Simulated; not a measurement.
**Sc2CCl2 (MXene monolayer) from LDA to hybrids**

All numbers come from an electronic-structure code. The calculation is spin-unpolarised, and the structure need not be a phase that has been made.

Sc2CCl2 as a MXene monolayer, relaxed with r2SCAN. The sheet's in-plane cell has a = 3.438 Å, b = 3.438 Å (γ = 120.0°), and its outermost atoms lie 5.78 Å apart along the normal. C has 6 Sc at 2.33 Å; Sc has 3 C at 2.33 Å and 3 Cl at 2.59 Å; Cl has 3 Sc at 2.59 Å.

Relaxed lattice by functional, symmetry kept:

| functional | k mesh | a (Å) | thickness (Å) |
| --- | --- | --- | --- |
| PBE | 12×12×1 | 3.446 | 5.80 |
| r2SCAN | 12×12×1 | 3.438 | 5.78 |
| PBEsol | 12×12×1 | 3.401 | 5.75 |
| LDA | 12×12×1 | 3.365 | 5.70 |

Gaps on the r2SCAN cell, each the least over its mesh and the special points:
```json
{"level": "LDA", "k mesh": "12×12×1", "gap (eV)": "0.79", "kind": "indirect", "edges": "Γ → M", "least direct gap (eV)": "1.08", "rough cost": "16 core-seconds"}
{"level": "PBE", "k mesh": "12×12×1", "gap (eV)": "0.89", "kind": "indirect", "edges": "Γ → M", "least direct gap (eV)": "1.17", "rough cost": "23 core-seconds"}
{"level": "r2SCAN", "k mesh": "12×12×1", "gap (eV)": "1.18", "kind": "indirect", "edges": "Γ → M", "least direct gap (eV)": "1.48", "rough cost": "40 core-seconds"}
{"level": "HSE06", "k mesh": "6×6×1", "gap (eV)": "1.71", "kind": "indirect", "edges": "Γ → M", "least direct gap (eV)": "2.07", "rough cost": "9 core-minutes"}
{"level": "PBE0", "k mesh": "6×6×1", "gap (eV)": "2.41", "kind": "indirect", "edges": "Γ → M", "least direct gap (eV)": "2.77", "rough cost": "8 core-minutes"}
```
PBE: smearing of 0.02 eV; the others have fixed occupations.
Wave cutoffs: 420 eV, 500 eV (r2SCAN).
Costs come from shared machines and give only the order; PBE's includes the band path. The runs had 4 threads of Arm Neoverse V1, with other jobs on the host.

HSE06 gives an indirect gap of 1.71 eV, from Γ to M; the least direct gap is 2.07 eV at M.

r2SCAN covers 36 % of the step from PBE to HSE06, while HSE06 needs about 12 times r2SCAN's rough cost (on a coarser mesh). All these functionals give a gap of the same kind, indirect.

The meshes of the hybrids are coarse, so their gaps aren't converged to the digits shown.
